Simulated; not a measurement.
Al started on a B site and Al started on a B site, 5.54 Å apart on the ideal sites in zincblende BP, 64 atoms, charge 0

The calculation used DFT, PBEsol, PAW, plane waves.

Command:

```sh
dft run in.yaml --threads 8 --pin off --max-ram 13300MiB --runs-dir r --events-out ev --progress --plain
```

The input less its lattice and atoms:

```yaml
crystal:
  symmetry: { detect: false }
kpoints:
  mp_grid: { grid: [1, 1, 1], shift: [0.25, 0.25, 0.25] }
hamiltonian:
  xc: pbesol
scf:
  occupations: { method: fermi_dirac, width: 0.01 }
relax:
  f_tol: 0.03
  max_steps: 80
  escape_saddle: false
  adjacent_minimum: "off"
output:
  forces: true
  eigenvalues: true
  populations: true
```

Start:

```
B Al P
1.0
     9.04038    0.00000    0.00000
     0.00000    9.04038    0.00000
     0.00000    0.00000    9.04038
B Al P
30 2 32
Direct
  0.00025 0.99978 0.99908
  0.99871 0.00359 0.49679
  0.00147 0.50569 0.00125
  0.99671 0.50121 0.49538
  0.49546 0.00339 0.99920
  0.50062 0.00262 0.49953
  0.49902 0.50003 0.99674
  0.24909 0.24995 0.50233
  0.25288 0.75163 0.99764
  0.24734 0.74771 0.50360
  0.74852 0.25426 0.00155
  0.75237 0.24996 0.50025
  0.74655 0.74897 0.00012
  0.74910 0.75224 0.49610
  0.25050 0.99995 0.25141
  0.24847 0.99938 0.74837
  0.25069 0.50620 0.25269
  0.24999 0.49921 0.75143
  0.75161 0.00209 0.24489
  0.75018 0.99942 0.75131
  0.75025 0.50300 0.24863
  0.74802 0.49613 0.74933
  0.00349 0.24775 0.24906
  0.00036 0.24699 0.74770
  0.00031 0.75420 0.25124
  0.00019 0.75146 0.75323
  0.50041 0.25036 0.25081
  0.49601 0.24919 0.74941
  0.50141 0.74879 0.25437
  0.50116 0.74600 0.74688
  0.50243 0.49927 0.50054
  0.24846 0.25176 0.99939
  0.12521 0.12509 0.12897
  0.12612 0.12364 0.62820
  0.12605 0.62683 0.12223
  0.12679 0.62401 0.62311
  0.62109 0.12827 0.12469
  0.62443 0.12594 0.62378
  0.62113 0.62813 0.12871
  0.62287 0.62821 0.62733
  0.37274 0.37371 0.13077
  0.37557 0.37529 0.62727
  0.37564 0.87350 0.12510
  0.37446 0.87666 0.62535
  0.87275 0.37739 0.12531
  0.87293 0.37775 0.62567
  0.87361 0.87498 0.12714
  0.87205 0.87450 0.62144
  0.37923 0.12699 0.37393
  0.37381 0.12610 0.87473
  0.37703 0.62551 0.37450
  0.37404 0.62871 0.87534
  0.87353 0.12422 0.37681
  0.87259 0.12656 0.87214
  0.87280 0.62326 0.37653
  0.87653 0.62980 0.87703
  0.12686 0.37145 0.37254
  0.12199 0.37758 0.87138
  0.12655 0.87955 0.37250
  0.12238 0.87498 0.87354
  0.62485 0.37521 0.37840
  0.62559 0.37535 0.87832
  0.62460 0.87483 0.37704
  0.62201 0.87453 0.87261
```

Steps:

```json
{"step": "start", "energy less the first (eV)": "0.000", "largest force component (eV/Å)": "5.530"}
{"step": "1", "energy less the first (eV)": "-6.641", "largest force component (eV/Å)": "1.383"}
{"step": "2", "energy less the first (eV)": "-7.337", "largest force component (eV/Å)": "0.210"}
{"step": "3", "energy less the first (eV)": "-7.350", "largest force component (eV/Å)": "0.024"}
{"step": "4", "energy less the first (eV)": "-7.350", "largest force component (eV/Å)": "0.024"}
```

A structure on the way, about -7.34 eV from the start:

```xyz
64
Lattice="9.0404 0.0000 0.0000 0.0000 9.0404 0.0000 0.0000 0.0000 9.0404" Properties=species:S:1:pos:R:3 pbc="T T T"
B     8.9934    9.0048    9.0399
B     9.0343    0.0043    4.5237
B     8.9832    4.5759    9.0399
B     9.0337    4.5257    4.5174
B     4.5620    9.0019    0.0002
B     4.5146    0.0061    4.5162
B     4.5548    4.5663    0.0032
B     2.2149    2.2271    4.5232
B     2.2539    6.7876    9.0381
B     2.2092    6.8334    4.5197
B     6.7760    2.2653    9.0353
B     6.8202    2.2212    4.5216
B     6.7711    6.7867    0.0042
B     6.8163    6.8253    4.5218
B     2.2510    9.0071    2.3009
B     2.2572    8.9990    6.7371
B     2.2146    4.5698    2.2585
B     2.2099    4.5666    6.7798
B     6.7729    0.0027    2.2585
B     6.7782    0.0047    6.7793
B     6.8208    4.5219    2.2158
B     6.8106    4.5310    6.8155
B     8.9942    2.2606    2.3006
B     8.9897    2.2673    6.7368
B     9.0328    6.7839    2.2591
B     9.0364    6.7868    6.7783
B     4.5557    2.2284    2.2551
B     4.5595    2.2191    6.7801
B     4.5103    6.8319    2.2175
B     4.5200    6.8237    6.8194
Al    4.5072    4.5180    4.5168
Al    2.2619    2.2772    9.0342
P     0.9875    0.9966    1.2707
P     1.1073    1.1163    5.6452
P     1.1035    5.6575    1.1065
P     1.1294    5.6791    5.6295
P     5.6477    1.1181    1.1075
P     5.6705    1.1394    5.6294
P     5.6665    5.6774    1.1262
P     5.7915    5.8018    5.7901
P     3.5398    3.5549    1.2858
P     3.2364    3.2455    5.8107
P     3.3897    7.9416    1.1091
P     3.3878    7.8967    5.6265
P     7.9304    3.3984    1.1071
P     7.8881    3.3974    5.6271
P     7.8855    7.8947    1.1284
P     7.9307    7.9391    5.6522
P     3.3850    1.1400    3.3954
P     3.5391    0.9655    7.7918
P     3.2346    5.8297    3.2719
P     3.3880    5.6613    7.9154
P     7.9110    1.1152    3.4204
P     7.9055    1.1394    7.9112
P     7.9130    5.6562    3.3892
P     7.8965    5.6828    7.9359
P     1.1245    3.3995    3.3946
P     0.9486    3.5533    7.7924
P     1.1052    7.9231    3.4185
P     1.1293    7.9138    7.9095
P     5.8212    3.2466    3.2686
P     5.6507    3.3994    7.9139
P     5.6462    7.9249    3.3891
P     5.6699    7.9138    7.9389
```

End:

```xyz
64
Lattice="9.0404 0.0000 0.0000 0.0000 9.0404 0.0000 0.0000 0.0000 9.0404" Properties=species:S:1:pos:R:3 pbc="T T T"
B     8.9963    9.0079    9.0349
B     9.0326    0.0041    4.5202
B     8.9875    4.5740    0.0008
B     9.0339    4.5258    4.5178
B     4.5607    8.9997    0.0004
B     4.5148    0.0052    4.5177
B     4.5557    4.5668    0.0012
B     2.2143    2.2255    4.5159
B     2.2546    6.7868    9.0382
B     2.2108    6.8304    4.5218
B     6.7752    2.2661    9.0383
B     6.8186    2.2223    4.5212
B     6.7739    6.7868    0.0015
B     6.8136    6.8253    4.5214
B     2.2523    9.0057    2.2982
B     2.2521    9.0063    6.7402
B     2.2172    4.5613    2.2574
B     2.2133    4.5683    6.7793
B     6.7748    0.0054    2.2573
B     6.7760    0.0045    6.7786
B     6.8161    4.5251    2.2210
B     6.8129    4.5288    6.8161
B     8.9960    2.2632    2.2976
B     8.9950    2.2634    6.7404
B     9.0343    6.7868    2.2576
B     9.0342    6.7868    6.7792
B     4.5496    2.2280    2.2570
B     4.5572    2.2231    6.7798
B     4.5136    6.8262    2.2210
B     4.5183    6.8246    6.8167
Al    4.5076    4.5188    4.5210
Al    2.2638    2.2782    9.0348
P     0.9923    1.0023    1.2644
P     1.1056    1.1170    5.6423
P     1.1065    5.6570    1.1093
P     1.1294    5.6795    5.6299
P     5.6456    1.1176    1.1092
P     5.6685    1.1401    5.6300
P     5.6679    5.6786    1.1268
P     5.7874    5.7994    5.7918
P     3.5384    3.5493    1.2801
P     3.2384    3.2491    5.8008
P     3.3917    7.9361    1.1117
P     3.3827    7.9019    5.6312
P     7.9255    3.4029    1.1115
P     7.8903    3.3937    5.6309
P     7.8869    7.8988    1.1263
P     7.9282    7.9387    5.6495
P     3.3859    1.1329    3.3942
P     3.5354    0.9708    7.7954
P     3.2396    5.8201    3.2743
P     3.3884    5.6635    7.9151
P     7.9109    1.1207    3.4177
P     7.9024    1.1392    7.9100
P     7.9121    5.6589    3.3904
P     7.9013    5.6805    7.9367
P     1.1219    3.3970    3.3944
P     0.9575    3.5492    7.7944
P     1.1089    7.9220    3.4179
P     1.1279    7.9142    7.9099
P     5.8092    3.2514    3.2740
P     5.6520    3.3995    7.9151
P     5.6470    7.9233    3.3898
P     5.6683    7.9141    7.9366
```

Self-consistency was reached.

Time: 22 s of wall time on 8 threads of a Neoverse-V1 processor, on a host shared with other runs; peak host memory 1.1 GiB.

**Question.** How much energy did the relaxation gain, and which atom moved most?

**Answer.** 7.35 eV in 4 steps, from a start with small random displacements; atom 51 (P) moved 0.26 Å, the median atom 0.05 Å (drift of the whole cell removed).

The one k point has no symmetry partners, which can distort the end along one axis.
